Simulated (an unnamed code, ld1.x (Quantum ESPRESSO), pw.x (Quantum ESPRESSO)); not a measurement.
## Zr: does the RRKJ potential hold in the solid?

* Element: zirconium (Zr)
* Generator: ld1.x (Quantum ESPRESSO) 7.5
* Type: norm-conserving RRKJ (Kleinman–Bylander form)
* Functional: LDA (PW92)
* Relativity: scalar-relativistic
* Frozen core: [Kr]
* Valence charge: 4
* Reference configuration: 4d2 5s2 5p0
* Partial waves: 5s (bound): rc 3.25 bohr; 5p (bound, empty): rc 3.35 bohr; 4d (bound): rc 2.05 bohr
* Local potential: all-electron potential smoothed inside 2.42 bohr (lloc = -1)
* Core correction: none
* rho0: 0.01

Atomic tests: cutoffs needed: 25 Ry and 30 Ry (the cutoffs (Ry, on a coarse ladder) from which the occupation-weighted sum of valence levels, in a spherical-Bessel basis at the reference potential, stays within 10 and 1 mRy of its value at 400 Ry); ghost test: ghost state, extra bound levels that the all-electron valence spectrum of the same l lacks: s at -13.3 eV; a true bound ghost makes a file unfit for plane-wave use (spherical-Bessel basis up to 400 Ry, 20 bohr box); configuration tests: 1 of 9 tests not solved or not reliable.

Crystal test: sc Zr in pw.x 7.5, no spin, 12³ k-points, Fermi–Dirac smearing 0.01 Ry, cutoffs 40/160 Ry. The lattice is a test structure that the element need not adopt, and mesh and smearing are coarse.

pw.x input:

```
&control
  calculation='scf', prefix='x', pseudo_dir='./', outdir='./tmp', tstress=.true., disk_io='low'
/
&system
  ibrav=0, nat=1, ntyp=1, ecutwfc=40, ecutrho=160, nbnd=9,
  occupations='smearing', smearing='fd', degauss=0.01
/
&electrons
  conv_thr=1e-09, mixing_beta=0.4, electron_maxstep=70
/
ATOMIC_SPECIES
Zr 1.0 Zr.UPF
CELL_PARAMETERS angstrom
  2.84246496 0.00000000 0.00000000
  0.00000000 2.84246496 0.00000000
  0.00000000 0.00000000 2.84246496
ATOMIC_POSITIONS crystal
Zr 0.0000 0.0000 0.0000
K_POINTS automatic
12 12 12 0 0 0
```

```bash
pw.x < Zr.scf.in > Zr.scf.out
```

**Question.** How does the run end?

**Answer.** It converges; the pressure is 15.79 GPa against -0.34 GPa from all-electron LAPW. The largest radius (3.35 bohr) exceeds half the bond length (2.69 bohr), so the spheres overlap, which is one possible source of error among others. This is a poor potential for the solid. Note: ghost state, extra bound levels that the all-electron valence spectrum of the same l lacks: s at -13.3 eV. A true bound ghost makes a file unfit for plane-wave use. Atomic configuration tests: 1 of 9 tests not solved or not reliable. The logarithmic derivative shows an extra or strongly shifted pseudo pole above the reference energy (p near 0.63 Ry). The log shows:

```
     kinetic-energy cutoff     =      40.0000  Ry
     charge density cutoff     =     160.0000  Ry
     scf convergence threshold =      1.0E-09
     Exchange-correlation= PW
     number of k points=    84  Fermi-Dirac smearing, width (Ry)=  0.0100
     iteration #  1     ecut=    40.00 Ry     beta= 0.40
     total energy              =      -6.46179047 Ry
     estimated scf accuracy    <       2.15565319 Ry
     iteration #  2     ecut=    40.00 Ry     beta= 0.40
     total energy              =      -6.57850626 Ry
     estimated scf accuracy    <       0.02884790 Ry
     iteration #  3     ecut=    40.00 Ry     beta= 0.40
     total energy              =      -6.57864499 Ry
     estimated scf accuracy    <       0.00810959 Ry
     iteration #  4     ecut=    40.00 Ry     beta= 0.40
     total energy              =      -6.57724691 Ry
     estimated scf accuracy    <       0.00342195 Ry
     [... 6 iterations left out ...]
     iteration # 11     ecut=    40.00 Ry     beta= 0.40
     total energy              =      -6.57902067 Ry
     estimated scf accuracy    <       0.00000042 Ry
     iteration # 12     ecut=    40.00 Ry     beta= 0.40
     total energy              =      -6.57902065 Ry
     estimated scf accuracy    <       0.00000031 Ry
     iteration # 13     ecut=    40.00 Ry     beta= 0.40
     total energy              =      -6.57902066 Ry
     estimated scf accuracy    <       0.00000001 Ry
     iteration # 14     ecut=    40.00 Ry     beta= 0.40
     the Fermi energy is     7.6707 ev
!    total energy              =      -6.57902066 Ry
     estimated scf accuracy    <          2.6E-10 Ry
     smearing contrib. (-TS)   =      -0.00829736 Ry
     The total energy is F=E-TS. E is the sum of the following terms:
     one-electron contribution =       3.71564993 Ry
     hartree contribution      =       0.61277479 Ry
     xc contribution           =      -2.44770494 Ry
     ewald contribution        =      -8.45144308 Ry
     convergence has been achieved in  14 iterations
          total   stress  (Ry/bohr**3)                   (kbar)     P=      157.94
```

Timing: one of the runs behind this needed 2.1 s on one thread of Arm Neoverse V1. The machine was shared, so the time is rough.
